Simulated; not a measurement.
**Cu₃Pt: rattling a relaxed structure**

The cell was relaxed from a distorted copy of a database structure.

The calculation used an electronic-structure code, DFT PBE, scalar-relativistic, plane waves, PAW. Settings: cutoff 420 eV, Γ-centred mesh 12×12×12 on the computed 4-atom cell, Gaussian smearing of 0.10 eV; no spin polarisation.

The cell below (4 atoms, space group Pm-3m (No. 221)) is relaxed within its symmetry.

```xyz
4
Lattice="3.7268 0.0000 0.0000 0.0000 3.7268 0.0000 0.0000 0.0000 3.7268" Properties=species:S:1:pos:R:3 pbc="T T T"
Cu    0.0000    1.8634    1.8634
Cu    1.8634    0.0000    1.8634
Cu    1.8634    1.8634    0.0000
Pt    0.0000    0.0000    0.0000
```

For the test a repeat of it with 8 atoms (edges 3.73, 3.73, 7.45 Å) was strained at random (σ = 1.5 % a component), the atoms were moved at random (σ = 0.10 Å), and all was relaxed again on a coarse 6×6×4 mesh (in the run’s order of axes) with 0.20 eV smearing, with no symmetry imposed.

These runs have no spin–orbit coupling, which can matter for Pt.

**Question.** Is the structure stable against such a distortion?

**Answer.** It returns, within 1 meV/atom of the unmoved cell on that mesh and with the same symmetry when read at 0.1 Å. No instability shows in this cell; modes of other wave vectors, which need another repeat, aren't tested.

Wall times, where recorded: PBE single point (8 atoms), 18 s; PBE cell relaxation (2 runs, 4 to 8 atoms), 35 s to 8.8 min each. They ran on one thread of Arm Neoverse V1. The times give a sense of scale, and aren't a controlled comparison. The hosts were shared, and the program was a development build.
